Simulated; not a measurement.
**Polymorphs of AlBSb3P2**

Theory: DFT PBE, scalar-relativistic, plane waves, PAW. All cells share a 420 eV cutoff and Γ-centred k meshes spaced at most about 0.3 Å⁻¹ (about 0.25 or finer for metals, 2π included). No spin polarisation.

Formation energies are uncorrected and refer to the elements' standard structures at the same level. The references include black phosphorus.

Temperature and zero-point effects are left out. Only the structures computed here compete, so a lower one can exist. The k mesh leaves some 4 meV/atom of noise in the energy of each metallic cell. Weakly bound directions are ill-defined at this level, which has no dispersion term (Pmm2, P3m1 at 22.6 Å³/atom, P3m1 at 21.2 Å³/atom), and this can change margins and order among such cells. These runs have no spin–orbit coupling, which can matter for Sb. In Amm2, Pmm2, P3m1 at 22.6 Å³/atom, P2, P3m1 at 21.2 Å³/atom an odd number of electrons in the primitive cell allows no gap without spin; a larger cell or a magnetic state could open one. The reference form of P is held partly by dispersion forces, which this level lacks.

Invented guesses were relaxed alike, and ends that match in structure were merged. ΔE counts from the first row. Coordination counts Al, B or Sb atoms around P (for each partner element, those within 1.25 times its shortest distance or 1.15 times the sum of covalent radii, where it is the nearest in units of that sum or under 1.3; a plus sign parts groups by distance over the sum of covalent radii; a slash parts the counts of unlike sites). The ends were matched against large subsets of the Crystallography Open Database and the Materials Project, so a missing match doesn't prove that a structure is unreported.

```tsv
#	reached from	type and space group	atoms	Å³/atom	coordination	ΔE (meV/atom)	gap on mesh (eV)	in databases
1	a relaxed cell, shaken at random and relaxed again	Amm2 (No. 38)	7	22.4	P 4	0	0.00	no match
2	a cell proposed by chemical analogy	Pmm2 (No. 25)	7	22.6	P 4	35	0.00	no match
3	a cell proposed by chemical analogy	P3m1 (No. 156)	7	22.6	P 3/3+3	110	0.00	no match
4	a cell proposed by chemical analogy	P2 (No. 3)	7	24.1	P 3	117	0.00	no match
5	a cell proposed by chemical analogy	P3m1 (No. 156)	7	21.2	P 4	146	0.00	no match
```

The lowest: Space group Amm2 (No. 38), orthorhombic, a = 3.339 Å, b = 3.445 Å, c = 27.206 Å. Al is surrounded by 2 P at 2.31 Å and 2 Sb at 2.74 Å; B has 4 P at 2.00–2.04 Å; Sb on its first site is surrounded by 2 P at 2.58 Å and 4 Sb at 3.24–3.34 Å; Sb on its second site is surrounded by 8 Sb at 3.24–3.49 Å; P on its first site has 2 B at 2.00 Å and 2 Sb at 2.58 Å; 2 more sites not described. Its energy over the elements is +0.05 eV/atom. The separate elements lie lower, so it is unstable against them. An observed structure of this formula, if there is one, may be missing.

```cif
data_structure
_symmetry_space_group_name_H-M 'Amm2'
_symmetry_Int_Tables_number 38
_cell_length_a 3.3392
_cell_length_b 3.4452
_cell_length_c 27.2057
_cell_angle_alpha 90.000
_cell_angle_beta 90.000
_cell_angle_gamma 90.000
_cell_volume 312.98
loop_
_atom_site_label
_atom_site_type_symbol
_atom_site_symmetry_multiplicity
_atom_site_Wyckoff_symbol
_atom_site_fract_x
_atom_site_fract_y
_atom_site_fract_z
_atom_site_occupancy
Al1 Al 2 b 0.50000 0.00000 0.11619 1
B1 B 2 a 0.00000 0.50000 0.21506 1
Sb1 Sb 2 b 0.50000 0.00000 0.32583 1
Sb2 Sb 2 b 0.50000 0.50000 0.42653 1
Sb3 Sb 2 b 0.50000 0.50000 0.03807 1
P1 P 2 b 0.50000 0.50000 0.25534 1
P2 P 2 a 0.00000 0.00000 0.17505 1
```

The second: Space group Pmm2 (No. 25), orthorhombic, a = 3.395 Å, b = 3.440 Å, c = 13.528 Å. Around Al lie 2 P at 2.32 Å and 2 Sb at 2.73 Å; B has 4 P at 2.02–2.04 Å; Sb on its first site is surrounded by 2 P at 2.58 Å and 8 Sb at 3.40–3.44 Å; around P on its first site lie 2 B at 2.02 Å and 2 Sb at 2.58 Å; 3 more sites not described. Counting Al, B or Sb atoms around P, the first and the second both have P 4. Cells relaxed within their symmetry can be saddle points.

```xyz
7
Lattice="3.3952 0.0000 0.0000 0.0000 3.4402 0.0000 0.0000 0.0000 13.5281" Properties=species:S:1:pos:R:3 pbc="T T T"
Al    0.0000    0.0000    0.2057
B     1.6976    1.7201    2.8796
Sb    0.0000    0.0000    5.9014
Sb    1.6976    1.7201    8.2942
Sb    0.0000    1.7201   11.6169
P     0.0000    1.7201    3.9737
P     1.6976    0.0000    1.7875
```

Some types were kept out of the candidates beforehand, so the set may lack a known form.
